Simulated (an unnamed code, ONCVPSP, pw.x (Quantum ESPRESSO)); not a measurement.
Equation-of-state test of one ONCV potential (silicon)

ONCVPSP 4.0.1.1 (patched build) input, shortened (lines: element, Z, core and valence counts, functional; n l f; lmax; l rc ep ncon nbas qcut; lloc lpopt rc5 dvloc0; l nproj debl; icmod fcfact rcfact), LDA (Perdew-Wang 92), scalar-relativistic:

```
  Si 14.00    3    2  -001012      upf
    1    0    2.00
    2    0    2.00
    2    1    6.00
    3    0    2.00
    3    1    2.00
    2
    0    1.80    0.00    4    8    3.70
    1    1.65    0.00    4    8    5.50
    2    1.85    0.40    5    8    5.70
    4    3    1.30    0.00
    0    1    2.80
    1    1    0.40
    2    1    2.00
    3    7.40    1.75
```

Crystal test: diamond Si in pw.x 7.5, no spin, 9³ k-points, Fermi–Dirac smearing 0.01 Ry, cutoffs 100/400 Ry. The lattice is a test structure that the element need not adopt, and mesh and smearing are coarse.

pw.x input:

```
&control
  calculation='scf', prefix='x', pseudo_dir='./', outdir='./tmp', tstress=.true., disk_io='none'
/
&system
  ibrav=0, nat=2, ntyp=1, ecutwfc=100, ecutrho=400, nbnd=11,
  occupations='smearing', smearing='fd', degauss=0.01
/
&electrons
  conv_thr=1e-09, mixing_beta=0.4, electron_maxstep=70
/
ATOMIC_SPECIES
Si 1.0 Si.UPF
CELL_PARAMETERS angstrom
  0.00000000 2.70050288 2.70050288
  2.70050288 0.00000000 2.70050288
  2.70050288 2.70050288 0.00000000
ATOMIC_POSITIONS crystal
Si 0.0000 0.0000 0.0000
Si 0.2500 0.2500 0.2500
K_POINTS automatic
9 9 9 0 0 0
```

```bash
pw.x < Si.scf.in > Si.scf.out
```

**Question.** How does the run end?

**Answer.** It converges; the pressure is 2.28 GPa against -0.03 GPa from all-electron LAPW. This is a poor potential for the solid. The log shows:

```
     number of electrons       =         8.00
     number of Kohn-Sham states=           11
     kinetic-energy cutoff     =     100.0000  Ry
     charge density cutoff     =     400.0000  Ry
     scf convergence threshold =      1.0E-09
     Exchange-correlation= SLA  PW   NOGX NOGC
     number of k points=    35  Fermi-Dirac smearing, width (Ry)=  0.0100
     iteration #  1     ecut=   100.00 Ry     beta= 0.40
     total energy              =     -21.70839109 Ry
     estimated scf accuracy    <       0.05596261 Ry
     iteration #  2     ecut=   100.00 Ry     beta= 0.40
     total energy              =     -21.70400863 Ry
     estimated scf accuracy    <       0.01389608 Ry
     iteration #  3     ecut=   100.00 Ry     beta= 0.40
     total energy              =     -21.70492920 Ry
     estimated scf accuracy    <       0.00023406 Ry
     iteration #  4     ecut=   100.00 Ry     beta= 0.40
     total energy              =     -21.70496211 Ry
     estimated scf accuracy    <       0.00000277 Ry
     iteration #  5     ecut=   100.00 Ry     beta= 0.40
     total energy              =     -21.70496297 Ry
     estimated scf accuracy    <       0.00000039 Ry
     iteration #  6     ecut=   100.00 Ry     beta= 0.40
     total energy              =     -21.70496299 Ry
     estimated scf accuracy    <       0.00000001 Ry
     iteration #  7     ecut=   100.00 Ry     beta= 0.40
     the Fermi energy is     6.5057 ev
!    total energy              =     -21.70496300 Ry
     estimated scf accuracy    <          7.6E-11 Ry
     smearing contrib. (-TS)   =      -0.00047960 Ry
     The total energy is F=E-TS. E is the sum of the following terms:
     one-electron contribution =       5.83597548 Ry
     hartree contribution      =       1.05526871 Ry
     xc contribution           =     -11.70660202 Ry
     ewald contribution        =     -16.88912557 Ry
     convergence has been achieved in   7 iterations
          total   stress  (Ry/bohr**3)                   (kbar)     P=       22.76
     Message from routine punch:
     Nothing written, as per user request (disk_io='none')
```

Run time: one of the runs behind this, made with ONCVPSP, took 2.8 s of wall time on one thread of Arm Neoverse N1. Launch command: `oncvpsp.x < Si.dat > Si.out`. The host was shared, so the time is rough.
